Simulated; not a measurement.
Level of theory: DFT PBE, scalar-relativistic, plane waves, PAW. Settings: cutoff 420 eV, Γ-centred meshes spaced at most about 0.3 Å⁻¹, and about 0.25 Å⁻¹ or finer for metals (2π included), Gaussian smearing. No spin polarisation.

Each guess is relaxed in cell and atoms at zero pressure, on a coarse mesh first where it starts far from rest and then on a converged one. The steps can't lower the symmetry of the start, but it can rise. Energies are static (0 K, no zero-point motion).

Two unrelaxed guesses for HfH₂F₂:

Guess 1.

```yaml
crystal:
  lattice:
    - [-1.60804, 2.05179, 5.16808]
    - [1.60804, -2.05179, 5.16808]
    - [1.60804, 2.05179, -5.16808]
  atoms:
    - { symbol: Hf, position: [0.00000, 0.00000, 0.00000] }
    - { symbol: H, position: [0.83348, 0.33348, 0.50000] }
    - { symbol: H, position: [0.16652, 0.66652, 0.50000] }
    - { symbol: F, position: [0.70349, 0.70349, 0.00000] }
    - { symbol: F, position: [0.29651, 0.29651, 0.00000] }
```

Guess 2.

```yaml
crystal:
  lattice:
    - [-1.47822, 1.47822, 6.08580]
    - [1.47822, -1.47822, 6.08580]
    - [1.47822, 1.47822, -6.08580]
  atoms:
    - { symbol: Hf, position: [0.00000, 0.00000, 0.00000] }
    - { symbol: H, position: [0.64578, 0.64578, 0.00000] }
    - { symbol: H, position: [0.35422, 0.35422, 0.00000] }
    - { symbol: F, position: [0.75000, 0.25000, 0.50000] }
    - { symbol: F, position: [0.25000, 0.75000, 0.50000] }
```

Question: Which guess leads to the lower structure, and by how much?

Answer: Guess 1 ends lower, by 97 meV/atom. Guess 1: Immm at 13.6 Å³/atom → Immm at 10.4 Å³/atom; Guess 2: I4/mmm at 10.6 Å³/atom → I4/mmm at 8.6 Å³/atom. Counting F or H atoms around Hf (for each partner element, those within 1.25 times its shortest distance or 1.15 times the sum of covalent radii, where it is the nearest in units of that sum or under 1.3), the end of guess 1 has Hf 6 and the end of guess 2 has Hf 16. The end of guess 2 holds H–H pairs as short as in free H₂ molecules (shortest 0.77 Å); in the end of guess 1 the shortest H–H distance is 1.82 Å. End of guess 1. Conventional cell: a = 3.362 Å, b = 4.592 Å, c = 6.736 Å. Hf has 4 H at 1.91 Å and 2 F at 2.15 Å; around H lie 1 H at 1.82 Å, 2 Hf at 1.91 Å, 2 F at 2.09 Å and 2 F at 2.32 Å; around F lie 2 H at 2.09 Å, 1 Hf at 2.15 Å, 2 H at 2.32 Å and 1 F at 2.43 Å. End of guess 2. Conventional cell: a = 3.479 Å, c = 7.118 Å. Hf has 8 F at 2.49 Å and 8 H at 2.49 Å; around H lie 1 H at 0.77 Å, 4 F at 2.23 Å, 4 Hf at 2.49 Å and 4 F at 2.78 Å; F has 4 H at 2.23 Å, 4 F at 2.46 Å, 4 Hf at 2.49 Å and 4 H at 2.78 Å.

Ends held by symmetry can be saddle points. Neither end is the lowest form computed: that has space group Cmmm (No. 65) and lies 0.50 eV/atom below the better end. These runs have no spin–orbit coupling, which can matter for Hf. With hydrogen, zero-point motion can shift such differences by 10 meV/atom or more. Some types were kept out of the candidates beforehand, so the set may lack a known form.
